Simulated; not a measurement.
CuCl (zincblende): gap against strain (uniaxial along [111], other directions held)

CuCl in the zincblende structure, relaxed with r2SCAN in a PAW code, then strained (uniaxial along [111], other directions held; changes of length per length, axes as in the cell below) with the atoms relaxed again within the symmetry that is left. It is cubic, F-43m (No. 216); a = 5.358 Å in the conventional setting, 19.22 Å³ an atom. Around Cu lie 4 Cl at 2.32 Å; around Cl lie 4 Cu at 2.32 Å. No spin polarisation and no zero-point or thermal motion.

```xyz
2
Lattice="0.0000 2.6788 2.6788 2.6788 0.0000 2.6788 2.6788 2.6788 0.0000" Properties=species:S:1:pos:R:3 pbc="T T T"
Cu    0.0000    0.0000    0.0000
Cl    1.3394    1.3394    1.3394
```

Gaps are the least over each mesh (PBE 8×8×8, r2SCAN 8×8×8, HSE06 6×6×6 when unstrained) and the special points, which keep their unstrained names; stress is the change from the unstrained cell, compression positive.

```tsv
strain (%)	gap, PBE (eV)	gap, r2SCAN (eV)	gap, HSE06 (eV)	edges, HSE06	stress along the strain, r2SCAN (GPa)	energy rise, r2SCAN (meV/atom)
-2.6	0.630	1.008	2.424	Γ	+2.01	3.0
-2.15	0.625	1.002	2.422	Γ	+1.70	2.1
-2.11	0.623	1.001	2.421	Γ	+1.61	2.0
0.0	0.596	0.970	2.409	Γ	0.00	0.0
+5.77	0.500	0.848	2.312	Γ	-4.08	14.5
```

Between zero and the nearest strains the slope of the HSE06 gap against strain is -0.005 eV per percent for negative and -0.017 for positive strain.

The meshes of the hybrids are coarse, so their gaps aren't converged to the digits shown.

Time and hardware: 17 timed runs behind this (inputs of 2 atoms) needed 0.71 to 44 s of wall time each (median 3.2 s), on 2 to 4 threads of Arm Neoverse V1 (where recorded). For example: PBE single point (4 runs), 0.71 to 1.7 s each on 4 threads; HSE06 single point (5 runs), 13 to 44 s each on 2 to 4 threads. This isn't a like-for-like benchmark. Some hosts were shared, so the times are rough. The program was a development build.
